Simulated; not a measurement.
Input

```yaml
crystal:
  lattice:
    - [-1.4041371717, 1.4041371717, 1.4041371717]
    - [1.4041371717, -1.4041371717, 1.4041371717]
    - [1.4041371717, 1.4041371717, -1.4041371717]
  atoms:
    - { symbol: Co, position: [0.0, 0.0, 0.0], spin: 1.7 }
hamiltonian:
  xc: revpbe
  pseudopotentials:
    kind: paw
    paw:
      Co: "pseudopotentials/Co.paw"
basis:
  ecutwfc: 420
  fft_grid_basis: typed
kpoints:
  mp_grid: { grid: [16, 16, 16], shift: [0, 0, 0] }
magnetization:
  spin_polarized: true
scf:
  occupations: { method: fermi_dirac, width: 0.05 }
relax:
  max_steps: 60
  f_tol: 0.01
  cell: {}
```

Output

```
Engine: dft, x86_64-unknown-linux-gnu
Pseudopotentials: kind: paw
Pseudopotential: Co, paw, valence charge 17, recommended cutoff 420 eV (normal) 
Functional definition: revPBE
  parameter kappa = 1.245
  parameter beta = 0.06672455060314922
  exchange = pbe_x(kappa = kappa, mu = beta*pi^2/3)
  correlation = pbe_c(beta = beta)
Crystal: 1 atoms, lattice volume = 11.074 Å³
Basis set: ecut = 420 eV, 225 PW (Γ), exchange–correlation on 36×36×36 points (8 copies of the dense FFT grid, shifted against one another)
Bands: 14, of which v1, the nominal top of the filled ones, is band 9 counted from 1 (8 counted from 0)
Symmetry: 48 space group operations
Space group: Im-3m (ITA 229), of the structure as read, at distance tolerance 2.2e-5 Å
Magnetic group: BNS 229.140 (UNI 1642), of the structure as read, at distance tolerance 2.2e-5 Å
k-points: 145 of 4096
Non-local potential: Co, projectors of the file, l = 0: 3, l = 1: 2, l = 2: 3, l = 3: 1
PAW form: soft (Blöchl's): semilocal exchange-correlation on the pseudo side does not see the compensation charge
PAW frozen core: Co, regenerated for the run's functional, and the local potential with it (the file was generated under x = pbe(κ = 0.804, μ = 0.2195149727645171), c = pbe(β = 0.06672455060314922))
PAW one-centre angular grid: Co, 590 points (default); XC on 64 Gauss nodes
Initial density: superposition of atomic densities (chi_scale 0.1, normalization cell)
Starting moments: Σ|m| = 1.7 μB on 1 of 1 site
Initial wavefunctions: pseudopotential atomic-orbital guess
Functional: x = revpbe(κ = 1.245, μ = 0.2195149727645171), c = pbe(β = 0.06672455060314922)
SCF iter   1: F=—  HF=-5129.213863 eV  |F-HF|=—  |Δ(HF+E_count)|=         —  Δρ=1.19e-1 (↑1.90e-2 ↓1.19e-1)  dr2=1.16e0  dr2_m=2.81e-1  M=1.778 μB ∫|m|=1.825 μB  β_m=0.30  ethr=3.10e-3  ⟨swp⟩=5.3  Hψ=20103  notcnv=0
Mixer restart at iter 1: flushing history
SCF iter   2: F=—  HF=-5128.816061 eV  |F-HF|=—  |Δ(HF+E_count)|=   3.98e-1  Δρ=6.67e-2 (↑6.67e-2 ↓3.01e-2)  dr2=9.56e-2  dr2_m=2.16e-1  M=1.794 μB ∫|m|=1.862 μB  β_m=0.30  ethr=3.10e-3  ⟨swp⟩=2.8  Hψ=9807  notcnv=0  defer=143
SCF iter   3: F=—  HF=-5129.169674 eV  |F-HF|=—  |Δ(HF+E_count)|=         —  Δρ=5.43e-2 (↑5.43e-2 ↓4.88e-2)  dr2=6.58e-3  dr2_m=2.63e-1  M=1.892 μB ∫|m|=1.979 μB  β_m=0.30  ethr=5.63e-4  ⟨swp⟩=2.5  Hψ=7889  notcnv=0  defer=145
Mixer restart at iter 3: flushing history
SCF iter   4: F=—  HF=-5129.322088 eV  |F-HF|=—  |Δ(HF+E_count)|=   1.52e-1  Δρ=3.82e-2 (↑3.82e-2 ↓3.03e-2)  dr2=7.98e-3  dr2_m=1.15e-1  M=1.868 μB ∫|m|=1.967 μB  β_m=0.61  ethr=3.87e-5  ⟨swp⟩=2.2  Hψ=7523  notcnv=0  defer=145
...
SCF iter   5: F=—  HF=-5129.563912 eV  |F-HF|=—  |Δ(HF+E_count)|=   5.80e-8  Δρ=3.58e-6 (↑2.12e-6 ↓3.58e-6)  dr2=3.17e-10  dr2_m=8.08e-10  M=1.806 μB ∫|m|=1.962 μB  β_m=0.86  ethr=4.43e-11  ⟨swp⟩=2.3  Hψ=6445  notcnv=0
SCF iter   6: F=—  HF=-5129.563912 eV  |F-HF|=—  |Δ(HF+E_count)|=   3.49e-9  Δρ=1.26e-6 (↑1.26e-6 ↓1.16e-6)  dr2=3.38e-10  dr2_m=3.44e-12  M=1.806 μB ∫|m|=1.962 μB  β_m=0.93  ethr=1.87e-12  ⟨swp⟩=2.0  Hψ=6651  notcnv=0
SCF iter   7: F=—  HF=-5129.563912 eV  |F-HF|=—  |Δ(HF+E_count)|=  1.95e-10  Δρ=3.17e-7 (↑2.82e-7 ↓3.17e-7)  dr2=2.23e-11  dr2_m=2.07e-13  M=1.806 μB ∫|m|=1.962 μB  β_m=0.97  ethr=1.87e-12  ⟨swp⟩=2.2  Hψ=5685  notcnv=0
SCF iter   8: F=—  HF=-5129.563912 eV  |F-HF|=—  |Δ(HF+E_count)|=  1.46e-11  Δρ=1.17e-8 (↑3.55e-9 ↓1.17e-8)  dr2=2.16e-15  dr2_m=5.36e-15  M=1.806 μB ∫|m|=1.962 μB  β_m=0.98  ethr=1.00e-12  ⟨swp⟩=1.1  Hψ=4149  notcnv=0
SCF iter   9: F=-5129.563912 eV  HF=-5129.563912 eV  |F-HF|=1.82e-12  |Δ(HF+E_count)|=    0.00e0  Δρ=1.80e-8 (↑1.06e-8 ↓1.80e-8)  dr2=3.99e-14  dr2_m=1.99e-15  M=1.806 μB ∫|m|=1.962 μB  ethr=1.00e-12  ⟨swp⟩=3.1  Hψ=13245  notcnv=0
SCF 5 converged in 9 iterations: F = -5129.563912 eV  dr2 = 3.99e-14
relax step   5: F+E_penalty+E_count = -5129.56391180 eV  Δ(F+E_penalty+E_count) = -3.472e-4 eV  max|allowed force component| = 0.000e0 eV/Å  Δτ_max = 0.0000 Å  P = +0.037 GPa  Ω = 11.355 Å³  stress off target by 3.72e-2 GPa  SCF on the basis re-selected at this cell (its energy is not comparable with the rows above)  (9 SCF iters)
basis re-selected at this cell: Δ(F+E_penalty+E_count) = -3.472e-4 eV, ΔP = +0.038 GPa vs the last step (what re-selecting the basis moved, of the pressure what is left beyond the Pulay correction that the steps carried, after the strain that the cell walked since its last selection, with what the two solves' SCF thresholds leave and, on support functions, any second-order correction that the steps lacked; it is no measure of the basis error at this ecutwfc). This SCF's stress stands 3.72e-2 GPa from its target on what of the cell is left free (relax.cell.stress_tol is 5.00e-2 GPa) and its largest allowed force component is 0.00e0 eV/Å (relax.f_tol is 1.00e-2 eV/Å): within both
SCF converged after 9 iterations
Magnetization: 1.8062 μB (9.4031 up, 7.5969 down)
Absolute magnetization: 1.9620 μB (∫|ρ↑−ρ↓|, with the PAW one-centre terms)
Spin contamination: 0.0325 ħ² per cell (⟨S²⟩ above its minimum at these occupations)
Per-site moments (μB) at R_I (Å): [(1.8787062388772982, 1.011649397575335)]
Free energy (F): -5129.563912 eV
Harris-Foulkes:  -5129.563912 eV  (|F-HF|=1.82e-12)
Internal energy: -5129.551004 eV  (E = F + TS)
E sigma→0 (E₀):  -5129.557458 eV
Entropy (-TS):   -0.012908 eV (-12.908 meV/atom)
Fermi energy:    18.184698 eV
--- Per-component energies (eV) ---
  E_band       = -259.479018
  E_kinetic    = 451.729800
  E_local      = -2895.283192  (includes V_loc(G=0)·N_el)
  E_nonlocal   = 454.024396
  E_hartree    = 1211.162963
  E_xc         = -158.630987
  E_vxc        = -204.424416  (∫ρ·V_xc dr)
  E_paw        = -1518.565998  (= ΣΔE_a)
  E_vpaw       = -487.851644  (= ΣTr[D̂ρ^β])
  E_aug_tail   = 0.000125  (compensation charges beyond the density's cutoff)
  E_ewald      = -2673.955158
  E_core_change = -0.032954  (= ΣΔE_core)
  E_smearing   = -0.012908  (= −TS)
  E_closure    = 0.000000  (closes the sum)
  Σ components = -5129.563912   (vs F -5129.563912, Δ=0.00e0)
--- Forces (eV/Å), atoms counted from 1 ---
  atom   1  Co    -0.00000000     0.00000000     0.00000000
  max |Σ_I F_I| component: 2.10e-31 eV/Å
--- Stress (GPa, compression-positive) ---
        0.037157       0.000000       0.000000
        0.000000       0.037157      -0.000000
        0.000000       0.000000       0.037157
  P = ⅓ Tr σ = 0.0372 GPa (0.372 kbar)
--- Relaxed structure (4 steps of the walk, 4 accepted, 1 SCFs on fresh bases) ---
  F+E_penalty+E_count = -5129.56391180 eV   max|allowed force component| = 0.000e0 eV/Å   (the final SCF, on the basis selected at the relaxed cell)
  cell:  # Å, volume = 11.3552 Å³
    - [-1.4159419442803451, 1.4159419442803451, 1.4159419442803451]
    - [1.4159419442803451, -1.4159419442803451, 1.4159419442803451]
    - [1.4159419442803451, 1.4159419442803451, -1.4159419442803451]
  atoms:
    - { symbol: Co, position: [0.0, 0.0, 0.0] }
```

The revPBE relaxation behind this took 5.3 s on 2 threads (processor not recorded). The program was a development build.
